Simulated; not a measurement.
Level of theory: DFT PBE, scalar-relativistic, plane waves, PAW. All cells share a 420 eV cutoff and Γ-centred k meshes spaced at most about 0.3 Å⁻¹ (about 0.25 or finer for metals, 2π included). Collinear spin in cells that started with moments and kept them past the coarse steps, no spin elsewhere.

These are static total energies at zero pressure. All come from trial cells, and lower structures may exist.

Task: Which of these relaxed structures of SrFeO₄ is the lowest in energy?
A. Space group F-43m (No. 216), cubic, a = 6.509 Å. Sr has 12 O at 2.70 Å and 4 Fe at 2.82 Å; around Fe lie 12 O at 2.70 Å and 4 Sr at 2.82 Å; around O lie 6 O at 2.29–2.32 Å, 3 Fe at 2.70 Å and 3 Sr at 2.70 Å.
B. Space group P-6m2 (No. 187), hexagonal, a = 5.334 Å, c = 2.884 Å. Sr is surrounded by 2 Sr at 2.88 Å, 15 O at 3.04–3.08 Å and 3 Fe at 3.08 Å; Fe is surrounded by 6 O at 1.98 Å, 2 Fe at 2.88 Å, 3 Sr at 3.08 Å and 3 O at 3.08 Å; O on a site of symmetry -6m2 has 6 O at 2.24 Å, 2 O at 2.88 Å, 3 Sr at 3.08 Å and 3 Fe at 3.08 Å; around O on a site of symmetry mm2 lie 2 Fe at 1.98 Å, 4 O at 2.24–2.36 Å, 4 O at 2.88–2.97 Å and 4 Sr at 3.04 Å.
C. Space group P6/mmm (No. 191), hexagonal, a = 3.590 Å, c = 6.078 Å. Sr is surrounded by 12 O at 2.69 Å and 2 Fe at 3.04 Å; Fe is surrounded by 12 O at 2.46 Å and 2 Sr at 3.04 Å; around O lie 3 O at 2.07 Å, 3 Fe at 2.46 Å, 1 O at 2.63 Å and 3 Sr at 2.69 Å.
D. Space group F-43m (No. 216), cubic, a = 6.626 Å. Sr is surrounded by 12 O at 2.75 Å and 4 Fe at 2.87 Å; Fe has 12 O at 2.75 Å and 4 Sr at 2.87 Å; around O lie 6 O at 2.33–2.35 Å, 3 Fe at 2.75 Å and 3 Sr at 2.75 Å.

Result: B. It has space group P-6m2 (No. 187); the next, C, with space group P6/mmm (No. 191), lies 79 meV/atom higher. Largest moments: B 2.6 μB, C 3.7 μB, D 3.3 μB, A 3.3 μB. Counting O atoms around Fe and Sr (those within 1.25 times the shortest such distance or 1.15 times the sum of covalent radii; the shortest distance is added where it is long for a bond), the lowest has Sr 15, Fe 6 and the next has Sr 12, Fe 12 from 2.5 Å.

For metals, differences of a few meV/atom aren't resolved. In such compounds of Fe a zero gap at this level may well be an artefact, since no Hubbard U is applied. The magnetic state reached may not be the lowest. Cells relaxed within their symmetry can be saddle points. Some types were kept out of the candidates beforehand, so the set may lack a known form.

Cost: 4 of the runs behind this (PBE cell relaxation; inputs of 6 atoms) needed 2.1 to 6.8 min of wall time each, on one thread of Intel Xeon at 2.7 GHz. Launch command: `dft run input.yaml --threads 1 --pin off --max-ram 2560MiB --backend cpu --events-out ev --progress --plain --runs-dir out`. The hosts were shared, so the times are rough. The program was a development build.
